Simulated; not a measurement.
Computed with an electronic-structure code (plane waves, PAW, 420 eV cutoff): PBE, scalar-relativistic, no spin polarisation, Γ-centred 12×12×12 mesh, 0.05 eV Gaussian smearing. The datasets are the program's generated set soft_2.

The calculation on XC, where X is one element, gave:

```
Space group                                           : F-43m (No. 216)
Conventional cell                                     : a = 5.449 Å, b = 5.449 Å, c = 5.449 Å, α = 90.00°, β = 90.00°, γ = 90.00°
Volume                                                : 20.23 Å³/atom
Band gap                                              : zero (metallic)
Density of states at the Fermi level                  : 1.1 states/(eV·atom)
Formation energy from the elements (0 K, uncorrected) : 0.47 eV/atom (unstable against the elements)
Bulk modulus (Birch–Murnaghan)                        : 82 GPa
Pressure derivative B0′                               : 3.5
```

Sites: X on 4a, C on 4d.

Q: Which element is X?
A. Sr
B. Zr
C. Y
D. Rb

A: C. X is Y, so the compound is YC.

The start was a prototype's sites filled with these elements, not a measured cell.

The cell is a metal with an odd number of electrons, and spin polarisation wasn't tried.

Cost: 8 of the runs behind this (PBE single point; inputs of 2 atoms) took 1.4 to 14 s of wall time each (median 1.5 s), on 2 threads of Arm Neoverse V2. Launch command: `dft run input.yaml --threads 2 --pin off --max-ram 2662MiB --backend cpu --events-out ev --progress --plain --runs-dir out`. The hosts were shared with other jobs. The program was a development build.
